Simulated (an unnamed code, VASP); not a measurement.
Mn: VASP beside the unnamed code

The input INCAR:

```
PREC = Accurate
ENCUT = 520
EDIFF = 1E-7
ISMEAR = -1
SIGMA = 0.1
LREAL = False
LASPH = True
NELM = 60
ALGO = Normal
ISIF = 2
LWAVE = False
LCHARG = True
GGA = B5
ALDAX = 1.0
AGGAX = 1.0
AGGAC = 1.0
ALDAC = 0.0
LELF = True
LVHAR = True
NBANDS = 12
```

KPOINTS

```
Automatic mesh
0
Gamma
  18 18 18
```

File POSCAR:

```
Mn
1.0
   -1.4465745114      1.4465745114      1.4465745114
    1.4465745114     -1.4465745114      1.4465745114
    1.4465745114      1.4465745114     -1.4465745114
Mn
1
Direct
    0.0000000000      0.0000000000      0.0000000000
```

Input for the unnamed code:

```yaml
crystal:
  lattice:
    - [-1.4465745114, 1.4465745114, 1.4465745114]
    - [1.4465745114, -1.4465745114, 1.4465745114]
    - [1.4465745114, 1.4465745114, -1.4465745114]
  atoms:
    - { symbol: Mn, position: [0.0, 0.0, 0.0] }
hamiltonian:
  xc: blyp
  pseudopotentials:
    kind: paw
    paw:
      Mn: "pseudopotentials/Mn.paw"
basis:
  ecutwfc: 420
  fft_grid_basis: typed
kpoints:
  mp_grid: { grid: [18, 18, 18], shift: [0, 0, 0] }
magnetization:
  spin_polarized: false
scf:
  occupations: { method: fermi_dirac, width: 0.1 }
  lower_state_search: "off"
output:
  stress: true
  write_density: true
  write_potential: true
  elf: true
  volumetric_format: npy
```

Alike in both runs: task single point; functional BLYP; k mesh 18 × 18 × 18; occupations fermi-dirac, width 0.1 eV; no spin polarisation.

```csv
,VASP,unnamed code
version,VASP 6.6.1,unnamed code
potentials or method,"VASP PAW PBE potentials, release 64 (Mn_pv)","plane waves (420 eV) with PAW, scalar-relativistic"
plane-wave cutoff (eV),520,420
valence electrons in the cell,13,15
```

```tsv
	VASP	unnamed code	unnamed code less VASP
pressure (GPa)	-15.8	-16.0	-0.16
```

With one functional, cell and mesh, what is left measures potentials, basis and numerics. The two sets of potentials don't hold the same shells in valence.

Caveats: so large a pressure means that the cell lies far from this level's equilibrium, or that cutoff or potentials fall short (VASP); the potentials were made for another functional, which shifts forces and pressure (VASP); the run has no spin polarisation. Spin polarisation is off, so any magnetic state and its effect on volume and gap are missing.

Time and hardware:

|  | VASP | unnamed code |
| --- | --- | --- |
| wall time | not given | 1.5 s |
| run on | 1 core | 2 threads |
| processor | Intel Xeon Platinum 8375C (Ice Lake) | Arm Neoverse V1 |
| launch command | `mpirun -np 1 vasp_std > vasp.out` | not recorded |

Each run was timed once on a shared host, so it is rough. A run may also have computed things that aren't shown. The unnamed code was a development build.
